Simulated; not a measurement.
## N started in the widest void in rocksalt YN, 65 atoms, charge −1

All numbers come from an electronic-structure code (PAW, plane waves, no spin–orbit coupling) at the single k point (¼, ¼, ¼) without its symmetry partners. The atoms were relaxed with PBEsol in a fixed cell; other functionals are single points on those atoms unless said otherwise. The valence top and gap of the host come from its small cell on a dense mesh, with the band extrema sought between the mesh points, lined up by the mean potential, PBEsol gap 0.07 eV, HSE06 gap 1.05 eV. The charge correction uses an assumed dielectric constant of 20.

Relaxed structure:

```cif
data_structure
_symmetry_space_group_name_H-M 'P 1'
_symmetry_Int_Tables_number 1
_cell_length_a 9.7129
_cell_length_b 9.7129
_cell_length_c 9.7129
_cell_angle_alpha 90.000
_cell_angle_beta 90.000
_cell_angle_gamma 90.000
_cell_volume 916.32
loop_
_atom_site_label
_atom_site_type_symbol
_atom_site_fract_x
_atom_site_fract_y
_atom_site_fract_z
_atom_site_occupancy
N1 N 0.24731 0.00272 0.99854 1
N2 N 0.24219 0.99508 0.49858 1
N3 N 0.24731 0.50092 0.99869 1
N4 N 0.24331 0.50792 0.49867 1
N5 N 0.74902 0.00288 0.99882 1
N6 N 0.75287 0.99595 0.49895 1
N7 N 0.74908 0.50116 0.99895 1
N8 N 0.75404 0.50882 0.49900 1
N9 N 0.99814 0.25185 0.99873 1
N10 N 0.99825 0.25200 0.49871 1
N11 N 0.99823 0.75188 0.99884 1
N12 N 0.99807 0.75188 0.49881 1
N13 N 0.49815 0.25181 0.99860 1
N14 N 0.49787 0.18598 0.49829 1
N15 N 0.49822 0.75180 0.99861 1
N16 N 0.49801 0.75182 0.49850 1
N17 N 0.99797 0.00263 0.24791 1
N18 N 0.99824 0.00287 0.74960 1
N19 N 0.99812 0.50087 0.24794 1
N20 N 0.99836 0.50111 0.74972 1
N21 N 0.49797 0.99492 0.24276 1
N22 N 0.49831 0.99575 0.75343 1
N23 N 0.49806 0.50782 0.24379 1
N24 N 0.49838 0.50859 0.75456 1
N25 N 0.25031 0.25176 0.25090 1
N26 N 0.25051 0.25190 0.74645 1
N27 N 0.24671 0.75182 0.24731 1
N28 N 0.24668 0.75193 0.75026 1
N29 N 0.74594 0.25184 0.25104 1
N30 N 0.74607 0.25201 0.74666 1
N31 N 0.74968 0.75190 0.24725 1
N32 N 0.74961 0.75202 0.75018 1
N33 N 0.49852 0.31784 0.49892 1
Y1 Y 0.99819 0.00245 0.99876 1
Y2 Y 0.99868 0.00272 0.49875 1
Y3 Y 0.99813 0.50139 0.99871 1
Y4 Y 0.99778 0.50102 0.49876 1
Y5 Y 0.49817 0.00279 0.99927 1
Y6 Y 0.49877 0.97825 0.49940 1
Y7 Y 0.49817 0.50109 0.99843 1
Y8 Y 0.49766 0.52555 0.49833 1
Y9 Y 0.24917 0.25194 0.99886 1
Y10 Y 0.25188 0.25250 0.49871 1
Y11 Y 0.24782 0.75204 0.99875 1
Y12 Y 0.24353 0.75219 0.49888 1
Y13 Y 0.74719 0.25185 0.99869 1
Y14 Y 0.74438 0.25119 0.49878 1
Y15 Y 0.74846 0.75177 0.99876 1
Y16 Y 0.75293 0.75155 0.49867 1
Y17 Y 0.24919 0.00107 0.24979 1
Y18 Y 0.24894 0.00097 0.74802 1
Y19 Y 0.24883 0.50320 0.24943 1
Y20 Y 0.24892 0.50285 0.74802 1
Y21 Y 0.74744 0.00091 0.24954 1
Y22 Y 0.74752 0.00061 0.74813 1
Y23 Y 0.74740 0.50287 0.24954 1
Y24 Y 0.74712 0.50268 0.74773 1
Y25 Y 0.99825 0.25197 0.24975 1
Y26 Y 0.99806 0.25184 0.74777 1
Y27 Y 0.99818 0.75203 0.24844 1
Y28 Y 0.99816 0.75178 0.74907 1
Y29 Y 0.49815 0.25249 0.25261 1
Y30 Y 0.49821 0.25142 0.74511 1
Y31 Y 0.49827 0.75224 0.24413 1
Y32 Y 0.49806 0.75167 0.75352 1
```

Chemical potentials μ are those of reference phases of the elements at zero temperature by the same functional (the usual solids, diamond for C, grey Sn, and the molecules H2, N2, O2, F2, Cl2, Br2 and S8).

```csv
functional,E(defect) − E(host) − Σ nμ + q·E_VBM (eV),monopole (eV),alignment (eV),formation energy at E_F = VBM (eV),moment (μB),"wall time, shared host"
PBEsol,2.58,0.11,-0.12,2.57,0 (no spin),13 s on NVIDIA GB200 (relaxation)
```

**Question.** Estimate the formation energy and moment that HSE06 gives on these atoms.

**Answer.** 3.81 eV at E_F = VBM (3.81 eV before the monopole term 0.11 eV and the alignment -0.11 eV), moment 0 (no spin).

**Question.** How does the monopole term follow by hand for this cubic cell?

**Answer.** q²·α·e²/(4πε₀)/(2εL) with the Madelung constant α = 2.837 and e²/4πε₀ = 14.40 eV·Å: 1 × 2.837 × 14.40 / (2 × 20 × 9.713) = 0.11 eV.

HSE06 one-electron levels near the gap (the ten most localised at most), from the host's valence top, not corrected for the charge's images:

| level (eV) | spin | filling | atoms sharing it | element of the atom with most weight |
| --- | --- | --- | --- | --- |
| 0.18 | both | 2.00 | 10.0 | N |
| 0.19 | both | 2.00 | 10.1 | N |

All elements are taken at their own reference at once; growth conditions shift these energies, within the limits that competing phases set.

One k point and a cell of this size can leave errors of several tenths of an eV in such numbers.
